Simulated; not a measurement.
LuH2: H interstitial

Level of theory: PBEsol, no spin polarisation, scalar-relativistic; plane waves to 420 eV (PAW set soft_2), k-mesh 4×4×4.

The relaxed host crystal (no gap at this level of theory):

```cif
data_structure
_symmetry_space_group_name_H-M 'P 1'
_symmetry_Int_Tables_number 1
_cell_length_a 3.5060
_cell_length_b 3.5060
_cell_length_c 3.5060
_cell_angle_alpha 60.000
_cell_angle_beta 60.000
_cell_angle_gamma 60.000
_cell_volume 30.47
loop_
_atom_site_label
_atom_site_type_symbol
_atom_site_fract_x
_atom_site_fract_y
_atom_site_fract_z
_atom_site_occupancy
Lu1 Lu 0.00000 0.00000 0.00000 1
H1 H 0.25000 0.25000 0.25000 1
H2 H 0.75000 0.75000 0.75000 1
```

Supercell of 24 atoms, rows of the matrix [[0,-2,2],[0,0,2],[-2,0,2]] times the cell vectors; H interstitial at (0.500, 0.500, 0.500) in fractions of the cell above. Atoms are relaxed at the host's cell, from a start shaken by 0.05 Å near the defect.

Distances from the added H (Å), by shell of the perfect crystal:

```csv
shell,perfect crystal,"relaxed, charge 0"
8 H,2.15,2.20
6 Lu,2.48,2.47
```

```
charge  gap of the cell on the mesh (eV)
     0                              0.00
```

Formation energy of the neutral defect: -0.36 eV, taking atoms from and to the elements' standard states (no corrections for gases), so it belongs to those chemical potentials alone.

A negative value doesn't mean that the atoms enter by themselves: with the elements as reservoirs, compounds of them would form first.

Caveats: small supercell, so energies and levels can be off by tenths of an eV; one random start near the defect, so other minima are possible.

Wall times, where recorded: PBEsol cell relaxation (3 atoms), 1.4 s; PBEsol single point (24 atoms), 1.8 s; PBEsol relaxation (25 atoms), 37 s. They ran on 8 threads of AMD EPYC 9R45 (Zen 5). Launch command: `dft run input.yaml --threads 8 --pin off --max-ram 14336MiB --backend cpu --events-out ev --progress --plain --runs-dir out`. The times give a sense of scale, and aren't a controlled comparison. The machines were shared with other jobs. The program was a development build.
